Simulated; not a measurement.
BeBr2, 3R-MoS2 type, relaxed with r2SCAN+rVV10: space group R3m (No. 160), trigonal; conventional cell a = 3.430 Å, c = 19.328 Å, 21.89 Å³ an atom. Around Be lie 6 Br at 2.50 Å; around Br lie 3 Be at 2.50 Å. One-shot G0W0@PBE in a plane-wave code on a 4×4×4 mesh (contour deformation, no spin-orbit coupling), from a PBE gap of 3.012 eV over the mesh points (the G0W0 gap is indirect on the mesh); the number N of bands summed and the screening cutoff rise together. Simulation only: spin-unpolarised, and no claim that this is the phase found in nature.

```tsv
N	cutoff (eV)	1000/N	G0W0 gap (eV)
114	80	8.772	4.394
254	140	3.937	4.581
```

Question: Lay a straight line in 1000/N through these rows.

Answer: The slope is -0.0387 eV per unit of 1000/N and the intercept 4.733 eV.

Question: Predict the gap at N = 461 (210 eV).

Answer: 4.733 + (-0.0387) × 2.169 = 4.649 eV; the run gives 4.668 eV, +0.019 eV from the line.

Question: With that run's result added, what limit do the last two rows suggest?

Answer: Their slope is (4.668 − 4.581)/(2.169 − 3.937) = -0.0492, which meets 1/N = 0 at 4.77 eV, against 4.733 eV from the first line. The slope steepens, so 1/N isn't yet asymptotic and the true limit probably lies higher still; the k mesh isn't extrapolated.

Spin-orbit coupling is left out.

Run times: 3 timed runs behind this (inputs of 3 atoms) took 26 s to 6.3 min of wall time each, on 2 threads of Arm Neoverse V2. Launch command: `dft run input.yaml --threads 2 --pin off --max-ram 3686MiB --backend cpu --events-out ev --progress --plain --runs-dir out`. The hosts were shared with other jobs. The program was a development build.
